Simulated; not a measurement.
# Mg3Sb2 (antiLa2O3 structure)

Level of theory: DFT, PBE, scalar-relativistic, no spin polarisation; plane waves to 420 eV with PAW datasets, 8×8×4 k-mesh, Gaussian smearing of 0.05 eV. The datasets are the program's generated set soft_2.

```xyz
5
Lattice="4.5960 0.0000 0.0000 -2.2980 3.9802 0.0000 0.0000 0.0000 7.2712" Properties=species:S:1:pos:R:3 pbc="T T T"
Sb    0.0000    2.6535    1.6417
Sb    2.2980    1.3267    5.6295
Mg    0.0000    0.0000    0.0000
Mg    0.0000    2.6535    4.5979
Mg    2.2980    1.3267    2.6733
```

The compound is reported in the structure type of the start.

The run above is the reference. The same cell was run again with other input settings; several of them aren't fit for production, so the rows show the settings' effect and aren't properties of the material.

```tsv
keys changed	outcome	ΔE (meV/atom)	P (GPa)	gap on the mesh (eV)	cell moment (μB)	largest force component (eV/Å)	SCF iterations	rough core-seconds	new warnings
none (reference)	converged	0.0	0.0	0.24	–	0.003	–	–	–
scf.algorithm: "direct_min"; scf.occupations.width: 0.05 → null; scf.occupations.method: "gaussian" → "tetrahedron"; scf.initial_density.chi_scale: 0.0	refused	–	–	–	–	–	0	0.1	–
hamiltonian.pseudopotentials: {"kind": "nc"}; accuracy: "medium"	converged	–	-1.3	metal	–	0.232	9	13	cutoff below recommended
scf.mixing.preconditioner: "resta"; basis.ecutwfc: 420 → "700 eV"; scf.eigensolver.kind: "davidson"; basis.precision: "f64"	converged	-0.7	0.0	0.24	–	0.003	7	16	–
hamiltonian.dispersion: "d3bj"; hamiltonian.xc: "pbe" → "lda"	converged	–	-5.0	0.19	–	0.092	7	6	dispersion damping borrowed
kpoints.mp_grid.grid: [8, 8, 4] → [12, 12, 6]	converged	-0.2	0.0	0.10	–	0.003	7	17	–
scf.algorithm: "direct_min"	converged	0.0	0.0	0.24	–	0.003	6	27	–
```

ΔE is the energy with the smearing extrapolated to zero. It is left out where the change alters the Hamiltonian or the spin treatment. The varied runs start from atomic densities (corrected by the program's trained start where that serves), with the default search for lower states unless a row changes it.

- Message for «scf.algorithm: "direct_min"; scf.occupations.width: 0.05 → null; scf.occupations.method: "gaussian" → "tetrahedron"; scf.initial_density.chi_scale: 0.0»: inconsistent input (scf.algorithm, scf.occupations.method): direct minimisation with tetrahedron occupations — the free energy that is minimised is that of smeared or fixed occupations, and a tetrahedron fill has neither; use a smearing scheme or fixed occupations, or the default algorithm without …

Q: What happens with these changes: basis.ecutwfc: 420 → "550 eV"; kpoints.mp_grid.grid: [8, 8, 4] → [12, 12, 6]?

A: outcome converged, ΔE (meV/atom) -0.9, P (GPa) 0.0, gap on the mesh (eV) 0.10, largest force component (eV/Å) 0.003, SCF iterations 8, rough core-seconds 22.

Changing scf.algorithm only steers the path to self-consistency, so the energy stays within 0.5 meV/atom.

Other pseudopotential files need their own cutoff; where it is too low, pressure and moments show the cutoff and not the files.

The pair part of a dispersion correction pulls inward (a three-body part mostly pushes out), and in metals and ionic crystals with large ions it often overbinds.

2 further runs (cut off, refused for memory, with changed atoms or starts, or in doubt) are left out.

Of the reference: For elements this heavy, spin–orbit coupling would shift levels and gaps; it isn't included here. Spin–orbit coupling shifts the heavy anion's p levels by more than this gap and may close it.

Hardware for the timed runs behind this: 4 threads of Arm Neoverse V2. The hosts were shared with other jobs. The program was a development build.
